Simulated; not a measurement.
**Ligand exchange: InH2(OH) + C3H8S → InH2(SH) + C3H8O**

Species: InH2(OH), singlet; C3H8S (1-propanethiol) `CCCS`, singlet; InH2(SH), singlet; C3H8O (1-propanol) `CCCO`, singlet. The partners trade OH for SH: In–OH and C–SH bonds give way to In–SH and C–OH.

Shapes, held fixed at every level: PBE0-D4/def2-TZVP. Flexible molecules stand in one conformer, not always the lowest. Programs: an electronic-structure code. Electronic energies: no zero-point or thermal term.

| level | kind | ΔE (kJ/mol) | less CCSD(T)/def2-TZVPP | core time (sum over the molecules) |
| --- | --- | --- | --- | --- |
| PBE-D4/def2-TZVPP | GGA | -26.2 | +1.4 | 25 s |
| r2SCAN-D4/def2-TZVPP | meta-GGA | -29.1 | -1.5 | 45 s |
| B3LYP-D4/def2-TZVPP | global hybrid | -28.0 | -0.4 | 41 s |
| wB97X-V/def2-TZVPP | range-separated hybrid | -28.4 | -0.8 | 70 s |
| B2PLYP/def2-TZVPP | double hybrid | -27.3 | +0.3 | 49 s |
| MP2/def2-TZVPP | perturbation theory | -21.4 | +6.2 | – |
| CCSD(T)/def2-TZVPP | coupled cluster or CI | -27.6 | 0.0 | 14 min |

The highest level, CCSD(T)/def2-TZVPP, gives ΔE = -27.6 kJ/mol; the levels span -29.1 to -21.4. The column of differences is taken from that level and isn't an error. No measured value is set beside it here. For atoms past krypton def2 sets carry core potentials with scalar relativity. Outer-core shells of In are correlated in most correlated rows, in sets that cover them unevenly. Core time is wall time times threads, on shared x86 and Arm servers, and rough.

Run times: 28 timed runs behind this (inputs of 5 to 12 atoms) needed 1 s to 2.4 min of wall time each (median 3.9 s), on 1 to 4 threads of various AMD EPYC, Arm Neoverse and Intel Xeon processors (where recorded). For example: PBE-D4/def2-TZVPP single point (4 runs), 1 to 2.8 s each on 2 to 4 threads; CCSD(T)/def2-TZVPP single point (4 runs), 9 to 83 s each on 2 to 4 threads. This isn't a like-for-like benchmark. Some hosts were shared, and the program was a development build.
